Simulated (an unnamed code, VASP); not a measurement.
## C: VASP beside the unnamed code

One calculation is typed for both programs; each brings its own data sets. How far apart do they land? The cell is taken from a series of runs on this material, whose earlier steps may have relaxed, scaled, displaced or heated it; both programs get it as it stands.

Method: plane waves, with VASP 6.6.1 beside it; HSE06, in the unnamed code.

### 1. The structure

It takes space group Fd-3m (No. 227, cubic). The conventional cell has a = 3.577 Å, b = 3.577 Å, c = 3.577 Å, α = 90.00°, β = 90.00°, γ = 90.00°. Nearest to C lie 4 C at 1.55 Å.

### 2. VASP: single point, HSE06

With cell and atoms fixed, the geometry can't cause a difference; cores, projectors, grids and the points listed under the comparison can.

Lines of VASP's logs that name or quote its potential files are left out.

The run reads the wave functions of an earlier VASP run, which isn't shown here.

Contents of INCAR:

```
SYSTEM = C
PREC = Accurate
ENCUT = 520
EDIFF = 1E-06
NELM = 100
ISMEAR = -1
SIGMA = 0.02
LREAL = .FALSE.
ALGO = Normal
LHFCALC = .TRUE.
AEXX = 0.25
GGA = PE
HFSCREEN = 0.208
LASPH = .TRUE.
NBANDS = 10
PRECFOCK = Fast
LORBIT = 11
LWAVE = .FALSE.
LCHARG = .FALSE.
KPAR = 8
ISIF = 2
```

Contents of POSCAR:

```
C
1.0
    0.0000000000      1.7886322624      1.7886322624
    1.7886322624      0.0000000000      1.7886322624
    1.7886322624      1.7886322624      0.0000000000
C
2
Direct
    0.5000000000      0.5000000000      0.5000000000
    0.7500000000      0.7500000000      0.7500000000
```

Contents of KPOINTS:

```
Automatic mesh
0
Gamma
9 9 9
0 0 0
```

The projector-augmented-wave data sets are C (PBE family, release 64).

Run with:

```bash
> mpirun -np 8 vasp_std
```

Numbers of over 12 decimals in the logs are rounded to 6 here.

The program printed:

```text
[banner, memory and clock lines left out]
running    8 mpi-ranks, on    1 nodes
 distrk:  each k-point on    1 cores,    8 groups
 distr:  one band on    1 cores,    1 groups

 POSCAR found type information on POSCAR C
 POSCAR found :  1 types and       2 ions
|                                                                             |
|           W    W    AA    RRRRR   N    N  II  N    N   GGGG   !!!           |
|           W    W   A  A   R    R  NN   N  II  NN   N  G    G  !!!           |
|           W    W  A    A  R    R  N N  N  II  N N  N  G       !!!           |
|           W WW W  AAAAAA  RRRRR   N  N N  II  N  N N  G  GGG   !            |
|           WW  WW  A    A  R   R   N   NN  II  N   NN  G    G                |
|           W    W  A    A  R    R  N    N  II  N    N   GGGG   !!!           |
|                                                                             |
|     For optimal performance we recommend to set                             |
|       NCORE = 2 up to number-of-cores-per-socket                            |
|     NCORE specifies how many cores store one orbital (NPAR=cpu/NCORE).      |
|     This setting can greatly improve the performance of VASP for DFT.       |
|     The default, NCORE=1 might be grossly inefficient on modern             |
|     multi-core architectures or massively parallel machines. Do your        |
|     Unfortunately you need to use the default for GW and RPA                |
|     calculations (for HF NCORE is supported but not extensively tested      |
|     yet).                                                                   |
|                                                                             |

 LDA part: xc-table for (Slater+PW92), standard interpolation
 found WAVECAR, reading the header
 POSCAR, INCAR and KPOINTS ok, starting setup
 FFT: planning ... GRIDC
 FFT: planning ... GRID_SOFT
 FFT: planning ... GRID
 reading WAVECAR
 the WAVECAR file was read successfully
 initial charge from wavefunction
 entering main loop
       N       E                     dE             d eps       ncg     rms          rms(c)
DAV:   1    -0.210434134865E+02   -0.21043E+02   -0.28629E-01   724   0.415E+00    0.714E-01
DAV:   2    -0.210437245435E+02   -0.31106E-03   -0.14201E-03   760   0.322E-01    0.446E-01
DAV:   3    -0.210431503132E+02    0.57423E-03   -0.37370E-04   748   0.159E-01    0.241E-01
DAV:   4    -0.210429964585E+02    0.15385E-03   -0.11357E-04   720   0.912E-02    0.130E-01
DAV:   5    -0.210429546554E+02    0.41803E-04   -0.27180E-05   742   0.450E-02    0.698E-02
DAV:   6    -0.210429423517E+02    0.12304E-04   -0.67444E-06   748   0.230E-02    0.371E-02
DAV:   7    -0.210429387722E+02    0.35795E-05   -0.16652E-06   686   0.118E-02    0.199E-02
DAV:   8    -0.210429377871E+02    0.98516E-06   -0.35877E-07   356   0.566E-03
   1 F= -.21042938E+02 E0= -.21042938E+02  d E =-.583570E-13
```

Parts of OUTCAR (step 2):

```text
ion  position               nearest neighbor table
   1  0.500  0.500  0.500-   2 1.55   2 1.55   2 1.55   2 1.55
   2  0.750  0.750  0.750-   1 1.55   1 1.55   1 1.55   1 1.55

  LATTYP: Found a face centered cubic cell.
 ALAT       =     3.5772645248

 Subroutine GETGRP returns: Found 48 space group operations
 (whereof 24 operations were pure point group operations)

The static configuration has the point symmetry T_d .
 The point group associated with its full space group is O_h .

 Found     35 irreducible k-points:

   k-points           NKPTS =     35   k-points in BZ     NKDIM =    729   number of bands    NBANDS=     10

   dimension x,y,z NGX =    20 NGY =   20 NGZ =   20
   dimension x,y,z NGXF=    40 NGYF=   40 NGZF=   40

   ENCUT  =  520.0 eV  38.22 Ry    6.18 a.u.   4.70  4.70  4.70*2*pi/ulx,y,z

   NELECT =       8.0000    total number of electrons

 k-points in reciprocal lattice and weights: Automatic mesh
   0.00000000  0.00000000  0.00000000       0.001
   0.11111111  0.00000000  0.00000000       0.011
   0.22222222  0.00000000  0.00000000       0.011
   0.33333333  0.00000000  0.00000000       0.011
   0.44444444  0.00000000  0.00000000       0.011
   0.11111111  0.11111111  0.00000000       0.008
   0.22222222  0.11111111  0.00000000       0.033
   0.33333333  0.11111111  0.00000000       0.033
   0.44444444  0.11111111  0.00000000       0.033
[...]
-0.33333333  0.44444444  0.11111111       0.033
  -0.33333333  0.44444444  0.22222222       0.033

  exchange ACFDT corr.  =         0.00000000  see jH, gK, PRB 81, 115126

 average (electrostatic) potential at core
       1 -41.7845       2 -41.7845

 E-fermi :   9.4875

 k-point     1 :       0.0000    0.0000    0.0000
  band No.  band energies     occupation
      1     -14.4246      2.00000
      2       8.9871      2.00000
      3       8.9871      2.00000
      4       8.9871      2.00000
      5      15.9299      0.00000
      6      15.9299      0.00000
      7      15.9299      0.00000
      8      24.0349      0.00000
      9      29.7106      0.00000
    ...

 k-point     2 :       0.1111    0.0000    0.0000
  band No.  band energies     occupation
      1     -14.0571      2.00000
      2       6.8525      2.00000
      3       8.4246      2.00000
      4       8.4246      2.00000
      5      16.6767      0.00000
      6      16.6767      0.00000
      7      17.0384      0.00000
      8      24.3662      0.00000
      9      30.3180      0.00000
    ...

 k-point     3 :       0.2222    0.0000    0.0000
  band No.  band energies     occupation
      1     -12.9630      2.00000
      2       2.8608      2.00000
      3       7.3642      2.00000
      4       7.3642      2.00000
      5      18.0131      0.00000
      6      18.0131      0.00000
      7      18.3104      0.00000
      8      25.2420      0.00000
      9      31.2139      0.00000
    ...

  Total       -0.7993601     -0.7993601     -0.7993601      0.0000000     -0.0000000      0.0000000
  in kB     -111.9076705   -111.9076705   -111.9076705      0.0000000     -0.0000000      0.0000000
  external PRESSURE =    -111.9076705 kB  Pullay stress =       0.0000000 kB

  energy-cutoff  :      520.00
  volume of cell :       11.44
      direct lattice vectors                 reciprocal lattice vectors
     0.000000000  1.788632262  1.788632262    -0.279543208  0.279543208  0.279543208
     1.788632262  0.000000000  1.788632262     0.279543208 -0.279543208  0.279543208
     1.788632262  1.788632262  0.000000000     0.279543208  0.279543208 -0.279543208

 POSITION                                       TOTAL-FORCE (eV/Angst)
 -----------------------------------------------------------------------------------
      1.78863      1.78863      1.78863        -0.000000     -0.000000     -0.000000
      2.68295      2.68295      2.68295         0.000000      0.000000      0.000000
 -----------------------------------------------------------------------------------
    total drift:                               -0.000000      0.000000     -0.000000

  FREE ENERGIE OF THE ION-ELECTRON SYSTEM (eV)
  ---------------------------------------------------
  free  energy   TOTEN  =       -21.0429377871 eV

  energy  without entropy=      -21.0429377871  energy(sigma->0) =      -21.04293779

 total charge
# of ion       s       p       d       tot
------------------------------------------
    1        0.832   1.732   0.000   2.565
    2        0.832   1.732   0.000   2.565
--------------------------------------------------
tot          1.665   3.465   0.000   5.129

[... 3 further parts left out ...]
```

The run ends at a pressure of -11.19 GPa.

### 3. The unnamed code: single point, HSE06

The unnamed code runs on its PAW soft_1 files.

The same cell, functional, mesh and smearing now go to the unnamed code.

Contents of input.yaml:

```yaml
crystal:
  lattice:
    - [0.0, 1.7886322624, 1.7886322624]
    - [1.7886322624, 0.0, 1.7886322624]
    - [1.7886322624, 1.7886322624, 0.0]
  atoms:
    - { symbol: C, position: [0.5, 0.5, 0.5] }
    - { symbol: C, position: [0.75, 0.75, 0.75] }
kpoints:
  mp_grid: { grid: [9, 9, 9] }
scf:
  occupations: { method: fermi_dirac, width: 0.02 }
hamiltonian:
  xc: hse06
  pseudopotentials: { kind: paw, paw: { folder: soft_1 } }
basis:
  ecutwfc: 600
output:
  forces: true
  stress: true
```

Run with:

```bash
> dft run input.yaml --threads 8 --pin off --max-ram 18432MiB --backend cpu --events-out ev --progress --plain --runs-dir out
```

The program printed:

```text
Warning: output.stress: scf.convergence.dr2_threshold = 1e-7 eV (the SCF's general default) is looser than the 2e-10 eV advised for a printed stress (1e-10 eV for each atom of the cell: 2). What an SCF threshold leaves in a stress goes as its square root, and in the free energy as the threshold itself, and one threshold admits the most on a small cell: [figures from the program's tests cut] Set scf.convergence.dr2_threshold to 2e-10 eV or tighter. The threshold is an SCF's pass mark: one that does not reach it within its budget of iterations ends unconverged, or closes short of it on a stop that the run arms, and scf.convergence.dr2_threshold's page says what that costs each kind of run
Warning: output.stress: scf.exx.energy_threshold = 1e-6 eV is looser than the 2e-8 eV advised for a stress under a hybrid functional (1e-8 eV for each atom of the cell: 2). Every SCF of the exchange loop can meet its threshold on dr2 while the loop round them stops early: no threshold on dr2 bounds what that leaves in the stress. Set scf.exx.energy_threshold to 2e-8 eV or tighter. The threshold is the loop's pass mark: a loop that does not reach it within its budget of cycles ends unconverged, and scf.exx.energy_threshold's page has the law
Engine: dft, aarch64-unknown-linux-gnu
Pseudopotentials: kind: paw
Pseudopotential: C, paw, valence charge 4, recommended cutoff 420 eV (normal), soft_1/C.paw
Functional definition: HSE06
  parameter a = 0.25
  parameter omega = 0.11/bohr
  exchange = pbe_x - a*pbe_x_sr(omega) + a*exact_x_sr(omega)
  correlation = pbe_c
Crystal: 2 atoms, lattice volume = 11.444 Å³
Basis set: ecut = 600 eV, 387 PW (Γ), exchange–correlation on 48×48×48 points (8 copies of the dense FFT grid, shifted against one another)
Bands: 8, of which v1, the nominal top of the filled ones, is band 4 counted from 1 (3 counted from 0)
Symmetry: 48 space group operations
Space group: Fd-3m (ITA 227), of the structure as read, at distance tolerance 2.3e-5 Å
k-points: 35 of 729
Non-local potential: C, projectors of the file, l = 0: 2, l = 1: 2, l = 2: 1
PAW form: soft (Blöchl's): semilocal exchange-correlation on the pseudo side does not see the compensation charge
PAW frozen core: C, regenerated for the run's functional, and the local potential with it (the file was generated under x = pbe(κ = 0.804, μ = 0.219515), c = pbe(β = 0.066725))
PAW one-centre angular grid: C, 110 points (default); XC on 64 Gauss nodes
Initial density: superposition of atomic densities (chi_scale 0.1, normalization cell)
Initial wavefunctions: pseudopotential atomic-orbital guess
Functional: x = pbe(κ = 0.804, μ = 0.219515), c = pbe(β = 0.066725), warm-up for x = pbe(κ = 0.804, μ = 0.219515) + 0.25 (exact − pbe) at short range (hse, ω = 0.207870 Å⁻¹), c = pbe(β = 0.066725); HSE06 as pw.x's `hse` composes it (authors' and Libxc's form: `xc: wpbeh`)
SCF iter   1: F=—  HF=-502.154662 eV  |F-HF|=—  |Δ(HF+E_count)|=         —  Δρ=1.37e-1  dr2=1.52e0  ethr=1.00e-1  ⟨swp⟩=3.9  Hψ=887  notcnv=0
preconditioner: auto → none  [insulator: Δε(μ)=4.769 eV  Ē_g=19.487 eV  σ=0.020 eV  W_gap=1.00  n_scr=0 (ndim 8)  ℏωp=31.0 eV  f_vac=0.000  D(μ)=0.00/eV (n_scr^D=0)]
SCF iter   2: F=—  HF=-501.689736 eV  |F-HF|=—  |Δ(HF+E_count)|=   4.65e-1  Δρ=6.00e-2  dr2=2.74e-1  ethr=1.89e-2  ⟨swp⟩=2.3  Hψ=571  notcnv=0
iter 3 solved again at ethr=8.51e-6 eV; its pass at ethr=3.43e-3 eV (dr2=6.81e-4 eV) is discarded
SCF iter   3: F=-501.618729 eV  HF=-501.617956 eV  |F-HF|=7.73e-4  |Δ(HF+E_count)|=   7.18e-2  Δρ=3.94e-3  dr2=6.21e-4  ethr=8.51e-6  ⟨swp⟩=3.0  Hψ=1411  notcnv=0
SCF 1 stopped early in 3 iterations: F = -501.618729 eV  dr2 = 6.21e-4
  greatest PAW one-centre occupation: 0.645 electrons in one spin orbital (limit 2), on the C atom at site 1 (counted from 0), in its partial waves of l = 0
Initial density: handed on by an earlier stage of this run
Initial wavefunctions: those handed on with the density
Functional: x = pbe(κ = 0.804, μ = 0.219515) + 0.25 (exact − pbe) at short range (hse, ω = 0.207870 Å⁻¹), c = pbe(β = 0.066725); HSE06 as pw.x's `hse` composes it (authors' and Libxc's form: `xc: wpbeh`)
Exchange kernel: α = 0.2500, screened, ω = 0.2079 Å⁻¹, Wigner–Seitz truncation, v(0) = 1046.3091 eV·Å³, q-mesh 9×9×9, nearest image of the exchange supercell L = 22.77 Å, pair-density grid 12×12×12, without the augmentation charges, whose exchange is taken in its separable form by FFT convolution over the k-point mesh (sized by the pseudopotential files, 18×18×18 at the most), smooth part of the exact exchange by density-matrix convolution
Frozen-core exchange: fock
SCF iter   1: F=—  HF=-501.760528 eV  |F-HF|=—  |Δ(HF+E_count)|=         —  Δρ=1.31e-2  dr2=7.62e-3  ethr=7.77e-5  ⟨swp⟩=4.7  Hψ=1118  notcnv=0
preconditioner: auto → none  [insulator: Δε(μ)=5.233 eV  Ē_g=22.058 eV  σ=0.020 eV  W_gap=1.00  n_scr=0 (ndim 8)  ℏωp=31.0 eV  f_vac=0.000  D(μ)=0.00/eV (n_scr^D=0)]
SCF iter   2: F=—  HF=-501.758141 eV  |F-HF|=—  |Δ(HF+E_count)|=   2.39e-3  Δρ=6.01e-3  dr2=1.39e-3  ethr=7.77e-5  ⟨swp⟩=2.9  Hψ=604  notcnv=0
SCF iter   3: F=—  HF=-501.759755 eV  |F-HF|=—  |Δ(HF+E_count)|=   1.61e-3  Δρ=1.12e-3  dr2=4.86e-5  ethr=1.62e-5  ⟨swp⟩=2.9  Hψ=591  notcnv=0  defer=2
SCF iter   4: F=-501.759745 eV  HF=-501.759745 eV  |F-HF|=1.78e-8  |Δ(HF+E_count)|=   1.06e-5  Δρ=8.61e-5  dr2=1.26e-6  ethr=5.62e-7  ⟨swp⟩=3.0  Hψ=521  notcnv=0
SCF 2 stopped early in 4 iterations: F = -501.759745 eV  dr2 = 1.26e-6
  greatest PAW one-centre occupation: 0.648 electrons in one spin orbital (limit 2), on the C atom at site 1 (counted from 0), in its partial waves of l = 0
hybrid outer 1: dexx = +2.033e-3 eV, tail = 5.83e-6 eV
Exchange kernel: α = 0.2500, screened, ω = 0.2079 Å⁻¹, Wigner–Seitz truncation, v(0) = 1046.3091 eV·Å³, q-mesh 9×9×9, nearest image of the exchange supercell L = 22.77 Å, pair-density grid 12×12×12, without the augmentation charges, whose exchange is taken in its separable form by FFT convolution over the k-point mesh (sized by the pseudopotential files, 18×18×18 at the most), smooth part of the exact exchange by density-matrix convolution
Frozen-core exchange: fock
SCF iter   1: F=—  HF=-501.759721 eV  |F-HF|=—  |Δ(HF+E_count)|=         —  Δρ=4.68e-5  dr2=1.34e-7  ethr=3.64e-7  ⟨swp⟩=3.6  Hψ=722  notcnv=0
preconditioner: auto → none  [insulator: Δε(μ)=5.301 eV  Ē_g=22.063 eV  σ=0.020 eV  W_gap=1.00  n_scr=0 (ndim 8)  ℏωp=31.0 eV  f_vac=0.000  D(μ)=0.00/eV (n_scr^D=0)]
SCF iter   2: F=-501.759722 eV  HF=-501.759721 eV  |F-HF|=3.09e-9  |Δ(HF+E_count)|=   4.24e-9  Δρ=1.12e-5  dr2=6.50e-9  ethr=1.22e-9  ⟨swp⟩=3.0  Hψ=545  notcnv=0
SCF 3 converged in 2 iterations: F = -501.759722 eV  dr2 = 6.50e-9
  Residual-converged pass: ⟨swp⟩=3.0  Hψ=552  notcnv=0  max |occ|·‖R‖ = 2.3e-6 eV (tolerance 2.4e-6 eV)  dr2=6.47e-9  dr2_onsite=4.51e-10  max |Δocc| = 0.0e0
hybrid outer 2: dexx = +5.374e-8 eV, tail = 1.45e-8 eV, Δε = 1.47e-3 eV (about 9.57e-5 eV left of the loop's levels)
hybrid SCF converged: 2 outer / 6 inner (+3 warm-up), last move |dexx| = 5.37e-8 eV, tail = 1.45e-8 eV
Stability not checked: this state was not tested for a lower state beside it, because the functional holds exact exchange (a hybrid, or Hartree-Fock), whose exchange loop this test does not read (fock_operator; see scf.lower_state_search)
Free energy (F): -501.759722 eV
Frozen-core exchange: fock
Harris-Foulkes:  -501.759722 eV  (|F-HF|=3.09e-9)
Internal energy: -501.759722 eV  (E = F + TS)
E sigma→0 (E₀):  -501.759722 eV
Fermi energy:    15.211525 eV
--- Per-component energies (eV) ---
  E_band       = 22.240043
  E_kinetic    = 178.825888
  E_local      = -109.564168  (includes V_loc(G=0)·N_el)
  E_nonlocal   = 44.747718
  E_hartree    = 26.288543
  E_xc         = -77.254826
  E_vxc        = -94.430921  (∫ρ·V_xc dr)
  E_exx        = -18.248292  (= α·E_x^exact, valence–valence)
  E_paw        = -199.582516  (= ΣΔE_a)
  E_vpaw       = -13.419486  (= ΣTr[D̂ρ^β])
  E_aug_tail   = 0.000008  (compensation charges beyond the density's cutoff)
  E_ewald      = -346.937640
  E_core_change = -0.034436  (= ΣΔE_core)
  E_smearing   = -0.000000  (= −TS)
  E_closure    = 0.000001  (closes the sum)
  Σ components = -501.759722   (vs F -501.759722, Δ=0.00e0)
--- Forces (eV/Å), atoms counted from 1 ---
  atom   1  C      0.00000000     0.00000000    -0.00000000
  atom   2  C      0.00000000    -0.00000000     0.00000000
  max |Σ_I F_I| component: 5.55e-17 eV/Å
--- Stress (GPa, compression-positive) ---
      -12.044197       0.000000       0.000000
       -0.000000     -12.044197      -0.000000
       -0.000000      -0.000000     -12.044197
  P = ⅓ Tr σ = -12.0442 GPa (-120.442 kbar)
--- Band table (eV; the first three rows and the last of 35) ---
  k-point 0: bands = ["-10.8452", "12.5679", "12.5679", "12.5679", "19.5179", "19.5179"]
  k-point 1: bands = ["-10.4777", "10.4349", "12.0055", "12.0055", "20.2631", "20.2631"]
  k-point 2: bands = ["-9.3836", "6.4436", "10.9440", "10.9440", "21.5980", "21.5980"]
  k-point 34: bands = ["-1.9763", "0.4282", "3.2547", "4.6715", "24.0020", "24.0640"]
  guard bands above this table: 2 of the run's 8 bands. The solve was not asked for them (output.publish_guard_bands: true or output.eigenvalues: true publishes all)
```

Together with a second run for the bands (not shown), it took 64 s on 8 threads of Arm Neoverse V2, shared host.

In the SCF lines HF is the Harris–Foulkes energy and dr2 the Hartree energy of the density residual, in eV; the loop may stop once dr2 is under the threshold and the program's other checks hold. Hψ counts applications of the Hamiltonian.

The run ends at a pressure of -12.04 GPa.

### 4. Differences

Known differences besides the potentials themselves: exact exchange at q = 0 is treated differently, which shows on coarse meshes; VASP keeps PBE cores, the unnamed code makes them for the functional; the cutoff is 600 eV in the unnamed code and 520 eV in VASP; VASP takes a coarser grid for exact exchange (PRECFOCK = Fast). Total energies have different zeros and are not compared.

Both answers:

| quantity | unnamed code | VASP | difference |
| --- | --- | --- | --- |
| pressure (GPa) | -12.04 | -11.19 | -0.85 |
| gap on the k mesh (eV) | 5.301 | 5.290 | +0.011 |

A gap on the mesh is an upper bound, since the band edges may lie between its points.

### 5. Summary of results

- difference in gap on the k mesh (single point, HSE06): 0.011 eV
- difference in pressure (single point, HSE06): -0.85 GPa

**Reading.** The difference in pressure is -0.85 GPa (single point, HSE06), within the 1 GPa picked in this series as the mark of a large difference. How closely two codes agree says nothing of how well the functional describes the real material.

[Lines on the potential files, build, host, timing and source positions are cut from VASP's logs without a mark.]

[Logs are printed without paths, hosts, clocks, repeated set-up lines and the standing remarks that a program may print on its own settings, such as how far it seeks lower states.]

[Hosts, paths, dates, database ids (printed as entryN), source tags and the programs' standing remarks are cut or masked in the printed files.]

[VASP runs that did not converge can be left out without a line of their own.]
